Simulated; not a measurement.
Computed with an electronic-structure code, DFT PBE, scalar-relativistic, plane waves, PAW. Settings: cutoff 420 eV, Γ-centred meshes spaced at most about 0.3 Å⁻¹, and about 0.25 Å⁻¹ or finer for metals (2π included), Gaussian smearing. No spin polarisation in the final relaxations.

Temperature and zero-point effects are left out.

Two forms of MgTeSe3 were relaxed alike.

A.

```
Mg Te Se
1.0
     5.02336    0.00000    0.00000
     0.00000    5.02336    0.00000
     0.00000    0.00000    5.02336
Mg Te Se
1 1 3
Direct
  0.50000 0.50000 0.50000
  0.00000 0.00000 0.00000
  0.00000 0.50000 0.50000
  0.50000 0.50000 0.00000
  0.50000 0.00000 0.50000
```

B.

```
Mg Te Se
1.0
     4.54514    0.00000    0.00000
    -2.27257    3.93621    0.00000
     0.00000    0.00000    9.13466
Mg Te Se
1 1 3
Cartesian
  0.0000 2.6241 0.0000
  0.0000 0.0000 4.5673
  2.2726 1.3121 7.8922
  2.2726 1.3121 1.2425
  0.0000 2.6241 4.5673
```

Task: Which form is favoured at zero pressure, and by what margin per atom?

Result: B is lower, by 242 meV/atom. A has the cubic perovskite type, space group Pm-3m (No. 221), 25.4 Å³/atom and no gap on its mesh; B has space group P-6m2 (No. 187), 32.7 Å³/atom and no gap. Counting Se atoms around Mg and Te (those within 1.25 times the shortest such distance or 1.15 times the sum of covalent radii, 1.27 where that leaves under three; the shortest distance is added where it exceeds 1.18 times the sum of covalent radii), A has Mg 6, Te 12 from 3.6 Å and B has Mg 6, Te 3. B holds Se–Se pairs (shortest 2.48 Å); in A the shortest Se–Se distance is 3.55 Å. In A, Mg is surrounded by 6 Se at 2.51 Å; Te is surrounded by 12 Se at 3.55 Å; around Se lie 2 Mg at 2.51 Å, 4 Te at 3.55 Å and 8 Se at 3.55 Å. In B, around Mg lie 6 Se at 2.90 Å; Te has 3 Se at 2.62 Å; Se on a site of symmetry 3m is surrounded by 1 Se at 2.48 Å and 3 Mg at 2.90 Å; 1 more site not described. Both come from invented guesses. A third cell relaxed alike, in P4mm, lies 155 meV/atom below the lower of the two.

Weakly bound directions are ill-defined at this level, which has no dispersion term (P-6m2), and this can change margins and order among such cells. Spin–orbit coupling, which can matter for Te, is left out. Cells relaxed within their symmetry can be saddle points.

Run times: 3 of the runs behind this (PBE cell relaxation; inputs of 5 atoms) took 2.3 to 7.6 min of wall time each, on one thread of Intel Xeon at 2.5 GHz (Skylake/Cascade Lake). Launch command: `dft run input.yaml --threads 1 --pin off --max-ram 2560MiB --backend cpu --events-out ev --progress --plain --runs-dir out`. The hosts were shared, and the program was a development build.
